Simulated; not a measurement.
**Equation of state of zinc, bcc**

Computed with DFT, LDA (PW92), plane waves (420 eV) with PAW, scalar-relativistic. The PAW files were generated under PBE, with cores re-solved for the functional.

The cell is scaled uniformly from the relaxed one, with fractional coordinates and shape fixed. Energies are extrapolated to zero smearing, pressures are those at the given smearing. Magnetic state: spin not included.

| V (Å³/atom) | E − E₀ (meV/atom) | P (GPa) |
| --- | --- | --- |
| 12.032 | 78.6 | 17.19 |
| 12.579 | 32.5 | 10.10 |
| 13.126 | 7.9 | 4.56 |
| 13.672 | 0.0 | 0.23 |
| 14.219 | 5.1 | -3.11 |
| 14.766 | 20.2 | -5.70 |
| 15.313 | 43.1 | -7.73 |

Problem. Fit a third-order Birch-Murnaghan equation.

Solution. V₀ = 13.71 Å³/atom, B₀ = 93 GPa, B₀′ = 5.4.

Cost: 7 timed runs behind this took 0.63 to 0.91 s of wall time each (median 0.68 s), on 2 threads (processor not recorded). The program was a development build.
